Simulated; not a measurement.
Computed with DFT PBE, scalar-relativistic, plane waves, PAW, and for the lanthanide a 4f-in-core norm-conserving potential. Settings: cutoff 690 eV, Γ-centred meshes spaced at most about 0.3 Å⁻¹, and about 0.25 Å⁻¹ or finer for metals (2π included), Gaussian smearing. No spin polarisation.

Each guess is relaxed in cell and atoms at zero pressure, on a coarse mesh first where it starts far from rest and then on a converged one. The steps can't lower the symmetry of the start, but it can rise. Energies are static (0 K, no zero-point motion).

Two unrelaxed guesses for HoNbSe3:

A.

```
CELL_PARAMETERS angstrom
4.59865 0.00000 0.00000
-2.29932 3.98254 0.00000
0.00000 0.00000 8.48507
ATOMIC_POSITIONS crystal
Ho 0.00000 0.00000 0.72466
Nb 0.00000 0.00000 0.17137
Se 0.33333 0.66667 0.39422
Se 0.66667 0.33333 0.39422
Se 0.00000 0.00000 0.46136
```

B.

```
CELL_PARAMETERS angstrom
4.58365 0.00000 0.00000
0.00000 4.58365 0.00000
0.00000 0.00000 5.79435
ATOMIC_POSITIONS crystal
Ho 0.00000 0.00000 0.98389
Nb 0.50000 0.50000 0.68722
Se 0.00000 0.50000 0.50068
Se 0.50000 0.50000 0.10014
Se 0.50000 0.00000 0.50068
```

Question: Where do they end, and which end is lower?

Answer: B ends lower, by 0.63 eV/atom. A: P6mm at 31.1 Å³/atom → P6mm at 29.8 Å³/atom; B: P4mm at 24.3 Å³/atom → P4mm at 31.2 Å³/atom. Counting Se atoms around Ho and Nb (those within 1.25 times the shortest such distance or 1.15 times the sum of covalent radii, 1.27 where that leaves under three; a plus sign parts nearer from farther groups), the end of A has Ho 1+6, Nb 1+6 and the end of B has Ho 4, Nb 1+4. End of A. Conventional cell: a = 4.696 Å, c = 7.805 Å. Ho is surrounded by 1 Se at 2.63 Å, 1 Nb at 2.75 Å and 6 Se at 3.29 Å; Nb has 1 Se at 2.42 Å, 1 Ho at 2.75 Å and 6 Se at 2.85 Å; around Se on a site of symmetry 3m lie 3 Se at 2.71 Å, 3 Nb at 2.85 Å and 3 Ho at 3.29 Å; 1 more site not described. End of B. Conventional cell: a = 4.870 Å, c = 6.577 Å. Ho has 4 Se at 2.82 Å and 4 Nb at 3.48 Å; Nb is surrounded by 1 Se at 2.35 Å, 4 Se at 2.61 Å and 4 Ho at 3.48 Å; Se on a site of symmetry 2mm is surrounded by 2 Nb at 2.61 Å and 2 Ho at 2.82 Å; 1 more site not described.

Ends held by symmetry can be saddle points. No dispersion correction is applied, so the spacing and binding between layers, chains or molecules are poorly described (P4mm), and this can change margins and order among such cells.

The lanthanide is trivalent by construction, without f bands, f moments or other valences.
